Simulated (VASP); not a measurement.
The system is ScS.

```
Sc S
1.0
     1.70690   -2.45192    0.00000
     1.70690    2.45192    0.00000
     0.00000    0.00000    4.71885
Sc S
1 1
Direct
  0.00000 0.00000 0.00000
  0.50000 0.50000 0.50000
```

The cell was built by a generator and needn't be a form met in nature.

```yaml
Program: VASP 6.6.1
Task: relaxation of cell and atoms
Functional: PBE
Potentials_or_basis: VASP PAW PBE potentials, release 64 (Sc_sv, S)
Cutoff: 520 eV
k_mesh: 7 × 7 × 5
Occupations: gaussian, width 0.15 eV
Spin: no spin polarisation
```

At the start: pressure -4.8 GPa; volume 19.75 Å³/atom.

Problem. How do energy, volume and symmetry change on relaxing?

Solution. Over 8 steps the energy falls by 956.3 meV/atom and the volume is 18.86 Å³/atom (-4.5 %); space group Cmmm (No. 65, to 0.05 Å).

Step by step:
```
step  energy change (eV)  largest force (eV/Å)  pressure (GPa)  volume (Å³)
   1              0.0000                0.0000           -4.76        39.50
   2             -1.4862                0.0000            2.41        35.57
   3              4.2134                0.0000          123.50        24.79
   4             -1.7303                0.0000           10.78        33.69
   5             -1.8916                0.0000           -2.13        38.96
   6             -1.9123                0.0000            0.34        37.50
   7             -1.9123                0.0000            0.26        37.58
   8             -1.9126                0.0000           -0.16        37.71
```

Final structure:
```yaml
crystal:
  lattice:
    - [1.86568, -2.87137, 0.00000]
    - [1.86568, 2.87137, 0.00000]
    - [0.00000, 0.00000, 3.51989]
  atoms:
    - { symbol: Sc, position: [0.00000, 0.00000, 0.00000] }
    - { symbol: S, position: [0.50000, 0.50000, 0.50000] }
```

Time and hardware: the PBE cell relaxation behind this (2 atoms in its input) took 48 s of wall time on one MPI rank of AMD EPYC 9R45 (Zen 5). The command was `mpirun -np 1 vasp_std > vasp.out`. The host was shared, so the time is rough.
